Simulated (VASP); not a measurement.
CrBr2:

```
Cr Br
1.0
     0.00000    3.30753    3.30753
     3.30753    0.00000    3.30753
     3.30753    3.30753    0.00000
Cr Br
1 2
Direct
  0.00000 0.00000 0.00000
  0.25000 0.25000 0.25000
  0.75000 0.75000 0.75000
```

Measurements of this composition are mostly on another form, of space group No. 12.

Base run:

* Program: VASP 6.6.1
* Functional: PBE
* Potentials or basis: VASP PAW PBE potentials, release 64 (Cr_pv, Br)
* Cutoff: 520 eV
* k mesh: 5 × 5 × 5
* Occupations: gaussian, width 0.05 eV
* Spin: collinear spin, ferromagnetic start
* Starting moments: [3.0, 0.0, 0.0] μB
* Hubbard terms: Cr d U = 5 eV

Its results: pressure 4.2 GPa; site moments Cr +4.08; Br -0.18 μB.

Q: The run is repeated on the same cell with these changes: further incar settings from ALGO = Normal; EDIFF = 1e-06 to ALGO = Fast; EDIFF = 1e-07; NBANDS = 24; fixed moment from none to 1 μB. What comes out?

A: Pressure -1.0 GPa; site moments Cr +1.11; Br -0.07 μB.

Caveats: the moment is held away from its start (some runs); the total moment is fixed, so each spin has its own Fermi level (some runs).

Cost: of two timed runs behind this (PBE+U single point; inputs of 3 atoms), the shorter needed 35 s of wall time and the longer 52 s, on one MPI rank of Intel Xeon Platinum 8375C (Ice Lake). Launch command: `mpirun -np 1 vasp_std > vasp.out`. The hosts were shared with other jobs.
